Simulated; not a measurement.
Property card for CdHgTe2

Level of theory: DFT PBE, scalar-relativistic, plane waves, PAW.

Cutoff 420 eV; k points 12×12×6 on the computed 4-atom cell (Γ-centred); Gaussian smearing, width 0.10 eV; no spin polarisation.

The structure is relaxed at this level of theory with its symmetry kept, and needn't be the ground state of this composition.

Space group P3m1 (No. 156). a = 4.688 Å, b = 4.688 Å, c = 7.684 Å, α = 90.00°, β = 90.00°, γ = 120.00°
```
atom  site  symmetry       x       y       z
  Cd    1b       3m.  0.3333  0.6667  0.9994
  Hg    1c       3m.  0.6667  0.3333  0.5005
  Te    1b       3m.  0.3333  0.6667  0.3741
  Te    1c       3m.  0.6667  0.3333  0.8761
```

| Item | Value |
| --- | --- |
| Space group | P3m1 (No. 156) |
| Volume per atom | 246.8 bohr³ |
| Formation energy from the elements' standard states (uncorrected) | -0.311 eV/atom |
| Kohn–Sham band gap | zero, with almost no states at the Fermi level |
| Density of states at the Fermi level | 0.0 states/eV per cell |
| Orbital (Löwdin) character within 0.5 eV of the Fermi level | Te 5p 89 % |
| Bader charge by site (e) | Cd (1 in the cell) 0.52, Hg (1 in the cell) 0.14, Te (1 in the cell) -0.24, Te (1 in the cell) -0.43 |

Spin-orbit coupling is left out, which matters for the bands of heavy elements.

The cell was found from a structure generator's guess, not taken from experiment. Löwdin shares on free-atom orbitals overweight diffuse shells.

Wall time of the runs with 4 atoms in the input, where recorded: PBE cell relaxation, 1.7 min; PBE single point, 2.1 min. They ran on one thread of Intel Xeon 6975P-C (Granite Rapids). Launch command: `dft run input.yaml --threads 1 --pin off --max-ram 2560MiB --backend cpu --events-out ev --progress --plain --runs-dir out`. The times give a sense of scale, and aren't a controlled comparison. The hosts were shared, so the times are rough. The program was a development build.
